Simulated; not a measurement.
# Structures of Si₃As: which is lowest?

Plane-wave DFT with scalar-relativistic PAW potentials, cutoff 420 eV, Γ-centred meshes chosen by cell and gap, Gaussian smearing with energies taken to zero width. Every cell was relaxed (cell and atoms) in a run of its own, within the symmetry of its start. Functional: PBE.

Relaxed structures (starts from databases or built by putting these elements on another compound's sites):
A. Im-3m, 8 atoms in the computed cell, a = 5.150 Å; sites (symmetry × multiplicity) Si 4/mm.m × 6, As m-3m × 2; start: built
B. P6_3/mmc, 8 atoms in the computed cell, a = 4.141 Å, c = 11.315 Å; sites (symmetry × multiplicity) Si -6m2 × 2 + 3m. × 4, As -6m2 × 2; start: built
C. Fm-3m, 4 atoms in the computed cell, a = 6.333 Å; sites (symmetry × multiplicity) Si -43m × 8 + m-3m × 4, As m-3m × 4; start: built

Q: Rank them by energy. Could pressure change the order?

A:
```csv
structure,group,E − E(lowest) (meV/atom),V (Å³/atom),gap on mesh (eV)
A,Im-3m,0.0,17.07,0.00
B,P6_3/mmc,286,21.01,0.00
C,Fm-3m,289,15.87,0.00
```

A is lowest, 286 meV/atom under B. C is denser by 1.20 Å³/atom, so pressure favours it: ΔE/ΔV, with ΔE in eV and 1 eV/Å³ = 160.2 GPa, gives about 39 GPa for equal enthalpy if both cells were rigid; at such pressures compression changes ΔV much, so this is a scale only. Other structures may lie lower than all of these, and vibrations aren't counted.

Cost: 3 timed runs behind this (PBE cell relaxation; inputs of 4 to 8 atoms) took 18 to 63 s of wall time each, on one thread of Intel Xeon 6975P-C (Granite Rapids). Launch command: `dft run input.yaml --threads 1 --pin off --max-ram 2560MiB --backend cpu --events-out ev --progress --plain --runs-dir out`. The hosts were shared with other jobs. The program was a development build.
